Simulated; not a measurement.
ZnP: convergence with k mesh

Input of the first run (k mesh 3 × 3 × 3); the others differ in this setting and in those tied to it:

Contents of input.yaml:

```yaml
crystal:
  lattice:
    - [3.41938516, 0.0, 0.0]
    - [0.0, 3.41938516, 0.0]
    - [0.0, 0.0, 3.41938516]
  atoms:
    - { symbol: Zn, position: [0.002745, 0.017002, 0.009998] }
    - { symbol: P, position: [0.492666, 0.506361, 0.505072] }
hamiltonian:
  xc: pbe
  pseudopotentials: { kind: nc }
kpoints:
  mp_grid: { grid: [3, 3, 3] }
scf:
  occupations: { method: fermi_dirac, width: 0.05 }
output:
  forces: true
  stress: true
  eigenvalues: true
```

Potentials or basis: NC.

Launch:

```bash
$ dft run input.yaml --threads 2 --pin off --max-ram 5632MiB --backend cpu --events-out ev --progress --plain --runs-dir out
```

The cell isn't the ideal one: atoms moved at random, drawn with an rms of 0.05 Å.

The cell was built by a generator and needn't be a form met in nature.

Hardware: 2 threads of Arm Neoverse V1, with other jobs on the host.

**Question.** The values tried are 3 × 3 × 3, 4 × 4 × 4, 5 × 5 × 5, 6 × 6 × 6, 7 × 7 × 7, 9 × 9 × 9, 11 × 11 × 11, 13 × 13 × 13, loosest first. From which on does the energy stay within 1 meV/atom of the tightest run that finished?

**Answer.** From 11 × 11 × 11 on.

| k mesh | energy less the tightest run, at zero smearing (meV/atom) | pressure (GPa) | largest force (eV/Å) | SCF cycles | CPU time (s) | peak memory (GiB) |
| --- | --- | --- | --- | --- | --- | --- |
| 3 × 3 × 3 | 112.11 | -10.64 | 0.073 | 8 | 3.9 | 0.27 |
| 4 × 4 × 4 | -132.43 | -12.68 | 0.059 | 7 | 8.4 | 0.3 |
| 5 × 5 × 5 | 3.05 | -12.17 | 0.053 | 8 | 17 | 0.35 |
| 6 × 6 × 6 | 5.29 | -11.93 | 0.045 | 7 | 27 | 0.42 |
| 7 × 7 × 7 | -16.32 | -11.93 | 0.042 | 7 | 49 | 0.52 |
| 9 × 9 × 9 | 7.65 | -11.81 | 0.043 | 7 | 89 | 0.82 |
| 11 × 11 × 11 | -0.36 | -11.96 | 0.045 | 7 | 170 | 1.3 |
| 13 × 13 × 13 | 0.00 | -11.92 | 0.047 | 7 | 280 | 2 |

Against the tightest run, the pressure stays within 0.1 GPa from 11 × 11 × 11 on; the largest force stays within 0.005 eV/Å from 6 × 6 × 6 on. Meshes of other sizes hit other points, so gaps and Fermi surfaces needn't settle smoothly. The tightest run that finished is the yardstick and may itself not be fully converged.
